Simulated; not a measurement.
Method: DFT PBE, scalar-relativistic, plane waves, PAW. All cells share a 420 eV cutoff and Γ-centred k meshes spaced at most about 0.3 Å⁻¹ (about 0.25 or finer for metals, 2π included). No spin polarisation.

These are static total energies at zero pressure.

Question: Which of these relaxed structures of Ge2SbO4 is the lowest in energy?
A.

```cif
data_structure
_symmetry_space_group_name_H-M 'C2/m'
_symmetry_Int_Tables_number 12
_cell_length_a 14.3263
_cell_length_b 3.2455
_cell_length_c 4.8883
_cell_angle_alpha 90.000
_cell_angle_beta 102.690
_cell_angle_gamma 90.000
_cell_volume 221.73
loop_
_atom_site_label
_atom_site_type_symbol
_atom_site_symmetry_multiplicity
_atom_site_Wyckoff_symbol
_atom_site_fract_x
_atom_site_fract_y
_atom_site_fract_z
_atom_site_occupancy
Ge1 Ge 4 i 0.33396 0.00000 0.39347 1
Sb1 Sb 2 a 0.00000 0.00000 0.00000 1
O1 O 4 i 0.42352 0.00000 0.74686 1
O2 O 4 i 0.11159 0.00000 0.75875 1
```

B.

```cif
data_structure
_symmetry_space_group_name_H-M 'P1'
_symmetry_Int_Tables_number 1
_cell_length_a 4.7420
_cell_length_b 5.2181
_cell_length_c 5.4667
_cell_angle_alpha 88.735
_cell_angle_beta 85.574
_cell_angle_gamma 67.988
_cell_volume 125.03
loop_
_atom_site_label
_atom_site_type_symbol
_atom_site_symmetry_multiplicity
_atom_site_Wyckoff_symbol
_atom_site_fract_x
_atom_site_fract_y
_atom_site_fract_z
_atom_site_occupancy
Ge1 Ge 1 a 0.52111 0.01336 0.46920 1
Ge2 Ge 1 a 0.26169 0.61053 0.25088 1
Sb1 Sb 1 a 0.73348 0.50183 0.89931 1
O1 O 1 a 0.87899 0.63933 0.19433 1
O2 O 1 a 0.56550 0.89029 0.78373 1
O3 O 1 a 0.35717 0.39355 0.52613 1
O4 O 1 a 0.18206 0.95111 0.37641 1
```

C.

```cif
data_structure
_symmetry_space_group_name_H-M 'Pbam'
_symmetry_Int_Tables_number 55
_cell_length_a 7.5024
_cell_length_b 9.2142
_cell_length_c 3.2525
_cell_angle_alpha 90.000
_cell_angle_beta 90.000
_cell_angle_gamma 90.000
_cell_volume 224.84
loop_
_atom_site_label
_atom_site_type_symbol
_atom_site_symmetry_multiplicity
_atom_site_Wyckoff_symbol
_atom_site_fract_x
_atom_site_fract_y
_atom_site_fract_z
_atom_site_occupancy
Ge1 Ge 4 h 0.09516 0.66675 0.50000 1
Sb1 Sb 2 a 0.50000 0.50000 0.00000 1
O1 O 4 g 0.64483 0.70493 0.00000 1
O2 O 4 h 0.34066 0.58240 0.50000 1
```

Answer: B. The next of these, A, lies 17 meV/atom higher. Forms: B P1; A C2/m; C Pbam. Counting O atoms around Ge and Sb (those within 1.25 times the shortest such distance or 1.15 times the sum of covalent radii, 1.27 where that leaves under three): B has Ge 3, Sb 2; A has Ge 3, Sb 6; C has Ge 3, Sb 6. All come from invented guesses. The lowest form computed isn't among them: it has space group P-3m1 (No. 164), 17.5 Å³/atom and lies 37 meV/atom below the best shown.

For metals, differences of a few meV/atom aren't resolved. Weakly bound directions are ill-defined at this level, which has no dispersion term (C2/m), and this can change margins and order among such cells. Spin–orbit coupling, which can matter for Sb, is left out. In P1, C2/m an odd number of electrons in the primitive cell allows no gap without spin; a larger cell or a magnetic state could open one. A magnetic state wasn't ruled out in cells without spin, among them P1, C2/m. Cells relaxed within their symmetry can be saddle points. Some structure types and database cells were kept out of the candidates from the start, so a known form may be missing.
